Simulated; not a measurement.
Space group P6_3mc (No. 186). a = 4.046 Å, b = 4.046 Å, c = 13.256 Å, α = 90.00°, β = 90.00°, γ = 120.00°
```tsv
atom	site	symmetry	x	y	z
Al	2a	3m.	0.0000	0.0000	0.0937
Al	2b	3m.	0.3333	0.6667	0.3437
As	2a	3m.	0.0000	0.0000	0.4066
As	2b	3m.	0.3333	0.6667	0.1560
```

Equation of state of this AlAs structure (not necessarily the ground state), with shape and atoms relaxed at each volume where symmetry leaves them free. Computed with DFT PBE, scalar-relativistic, plane waves, PAW.

Cutoff 420 eV; k points 12×12×2 on the computed 8-atom cell (Γ-centred); Gaussian smearing, width 0.02 eV; no spin polarisation.

```
V (Å³/atom)  E − E(largest V) (meV/atom)  P (GPa)  gap on mesh (eV)
     20.669                        47.29    11.27              1.59
     21.374                         5.66     7.75              1.61
     22.079                       -21.65     4.75              1.64
     22.783                       -36.76     2.19              1.65
     23.488                       -41.45     0.00              1.66
     24.192                       -37.25    -1.86              1.56
     24.897                       -25.50    -3.44              1.34
     25.837                         0.00    -5.19              1.08
```

Q: Fit a third-order Birch–Murnaghan equation, E = E0 + (9V0B0/16)·[(x − 1)³B0' + (x − 1)²(6 − 4x)] with x = (V0/V)^(2/3), to E(V).

A: V0 = 23.49 Å³/atom, B0 = 67 GPa, B0' = 4.3.

The cell was found from a structure generator's guess, not taken from experiment.

Cost: one of the runs behind this, the PBE cell relaxation (8 atoms in its input), took 16 s of wall time on 4 threads of Arm Neoverse V1, with a peak memory of 0.63 GiB. Launch command: `dft run input.yaml --threads 4 --pin off --max-ram 8192MiB --backend cpu --events-out ev --progress --plain --runs-dir out`. The host was shared, so the time is rough. The program was a development build.
